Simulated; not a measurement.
**Ga2SbN (ordering on zincblende) by several functionals**

All numbers come from a PAW code. Values at 0 K without nuclear motion; no magnetic order is allowed, and the phase may be a hypothetical one.

Structure: Ga2SbN as one 8-atom ordering (R3m) on the zincblende lattice, at its r2SCAN minimum. It is trigonal, R3m (No. 160); a = 3.745 Å, c = 38.231 Å in the conventional setting, 19.35 Å³ an atom. N is surrounded by 4 Ga at 1.91–2.22 Å; N is surrounded by 4 Ga at 1.93–2.21 Å; Sb is surrounded by 4 Ga at 2.52–2.71 Å; Sb is surrounded by 4 Ga at 2.53–2.60 Å; Ga is surrounded by 4 N at 1.93–2.22 Å; Ga is surrounded by 3 N at 2.21 Å and 1 Sb at 2.71 Å; Ga is surrounded by 4 Sb at 2.52–2.60 Å; Ga is surrounded by 1 N at 1.91 Å and 3 Sb at 2.53 Å.

```cif
data_structure
_symmetry_space_group_name_H-M 'R3m:H'
_symmetry_Int_Tables_number 160
_cell_length_a 3.7454
_cell_length_b 3.7454
_cell_length_c 38.2314
_cell_angle_alpha 90.000
_cell_angle_beta 90.000
_cell_angle_gamma 120.000
_cell_volume 464.45
loop_
_atom_site_label
_atom_site_type_symbol
_atom_site_symmetry_multiplicity
_atom_site_Wyckoff_symbol
_atom_site_fract_x
_atom_site_fract_y
_atom_site_fract_z
_atom_site_occupancy
N1 N 3 a 0.66667 0.33333 0.32467 1
N2 N 3 a 0.00000 0.00000 0.26047 1
Sb1 Sb 3 a 0.33333 0.66667 0.17759 1
Sb2 Sb 3 a 0.66667 0.33333 0.07589 1
Ga1 Ga 3 a 0.00000 0.00000 0.31104 1
Ga2 Ga 3 a 0.33333 0.66667 0.24848 1
Ga3 Ga 3 a 0.66667 0.33333 0.14389 1
Ga4 Ga 3 a 0.00000 0.00000 0.04130 1
```

Relaxed lattice by functional, symmetry kept:

| functional | k mesh | a (Å) | c (Å) | volume (Å³/atom) |
| --- | --- | --- | --- | --- |
| PBE | 8×8×8 | 3.733 | 39.676 | 19.96 |
| r2SCAN | 8×8×8 | 3.745 | 38.231 | 19.35 |

Gaps on the r2SCAN cell, each the least over its mesh and the special points:

| level | k mesh | gap (eV) | kind | edges | least direct gap (eV) | rough cost |
| --- | --- | --- | --- | --- | --- | --- |
| PBE | 8×8×8 | none (overlap 0.67) | – | – | – | 2.4 core-minutes |
| PBE+SOC | 8×8×8 | none (overlap 0.90) | – | – | – | 13 core-minutes |
| r2SCAN | 8×8×8 | none (overlap 0.62) | – | – | – | 2.6 core-minutes |

All runs use a smearing of 0.02 eV.
Wave cutoffs: 420 eV, 500 eV (r2SCAN).
Points off the special ones are mesh points or PBE's searched band edges, reused at the other levels.
Costs come from shared machines and give only the order; PBE's includes the band path. The runs had 4 threads of Arm Neoverse V1, with other jobs on the host.

With r2SCAN the bands overlap by 0.62 eV (counted from 1, band 46 peaks at T and band 47 bottoms out at Γ–S₀ (0.37 of the way from Γ)): no gap. With PBE+SOC the bands overlap by 0.90 eV (counted from 1, band 92 peaks at T and band 93 bottoms out at Γ–S₀ (0.37 of the way from Γ)): no gap.

No level opens a gap, but no hybrid is among them, and semilocal functionals can close a real gap.

Only the levels marked +SOC include spin-orbit coupling.

Overlapping bands make a metal at that level, for which these meshes are coarse; small forces, stresses and energy differences are uncertain.
